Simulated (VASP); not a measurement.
# Au: RPA pressure from two volumes

Au, Im-3m (no. 229), 1 atom in the cell. PBE, RPA total energies; PAW potentials Au_GW (PBE set).

k mesh of the exchange step: 6 × 6 × 6; Volumes (share of the given one): 0.97, 1.03; Procedure: DFT and exact exchange, then all-in-one ACFDT on the same mesh.

## Input

INCAR.step1:
```
ALGO = Normal
EDIFF = 1E-8
ENCUT = 350
GGA = PE
ISMEAR = 0
KPAR = 4
LASPH = T
LCHARG = F
LREAL = F
LWAVE = T
PREC = Accurate
SIGMA = 0.05
```

INCAR.step2:
```
AEXX = 1.0
AGGAC = 0.0
ALDAC = 0.0
ALGO = Eigenval
EDIFF = 1E-8
ENCUT = 350
GGA = PE
ISMEAR = 0
KPAR = 4
LASPH = T
LCHARG = F
LHFCALC = T
LREAL = F
LWAVE = F
NELM = 1
PREC = Accurate
PRECFOCK = Fast
SIGMA = 0.05
```

INCAR.step3:
```
ALGO = ACFDT
EDIFF = 1E-8
ENCUT = 350
ESF_SPLINES = T
GGA = PE
ISMEAR = 0
LASPH = T
LCHARG = F
LREAL = F
LWAVE = F
NOMEGA = 24
PREC = Accurate
PRECFOCK = Fast
SIGMA = 0.05
```

KPOINTS:
```
Automatic mesh
0
Gamma
  6 6 6
  0 0 0
```

POSCAR.step1:
```
Au
1.0
   -1.6405277645      1.6405277645      1.6405277645
    1.6405277645     -1.6405277645      1.6405277645
    1.6405277645      1.6405277645     -1.6405277645
Au
1
Direct
    0.0000000000      0.0000000000      0.0000000000
```

POSCAR.step4:
```
Au
1.0
   -1.6736786712      1.6736786712      1.6736786712
    1.6736786712     -1.6736786712      1.6736786712
    1.6736786712      1.6736786712     -1.6736786712
Au
1
Direct
    0.0000000000      0.0000000000      0.0000000000
```

Commands (each step's output is kept before the next begins):
```
cat potpaw_PBE.64/Au_GW/POTCAR > POTCAR
cp INCAR.step1 INCAR
cp POSCAR.step1 POSCAR
mpirun -np 4 vasp_std > vasp.out
cp INCAR.step2 INCAR
mpirun -np 4 vasp_std > vasp.out
rm WAVECAR CHG
cp INCAR.step3 INCAR
mpirun -np 4 vasp_std > vasp.out
rm WAVECAR CHG
cp INCAR.step1 INCAR
cp POSCAR.step4 POSCAR
mpirun -np 4 vasp_std > vasp.out
cp INCAR.step2 INCAR
mpirun -np 4 vasp_std > vasp.out
rm WAVECAR CHG
cp INCAR.step3 INCAR
mpirun -np 4 vasp_std > vasp.out
```

## Result

- RPA pressure (GPa): -7.1
- Volumes (Å³/atom): 17.661, 18.753
- Energy, smaller less larger volume (meV/atom): -48.2
- Pressure with exact exchange and no correlation (GPa): 7.6
- Pressure from correlation alone (GPa): -14.7
- Pressure in PBE (GPa): -1.4

The pressure is the energy difference between the two volumes (0.97 and 1.03 of the given one) over their difference.

VASP 6.6.1 took 293 s on 4 cores (Intel Xeon 6975P-C (Granite Rapids)), a shared host.
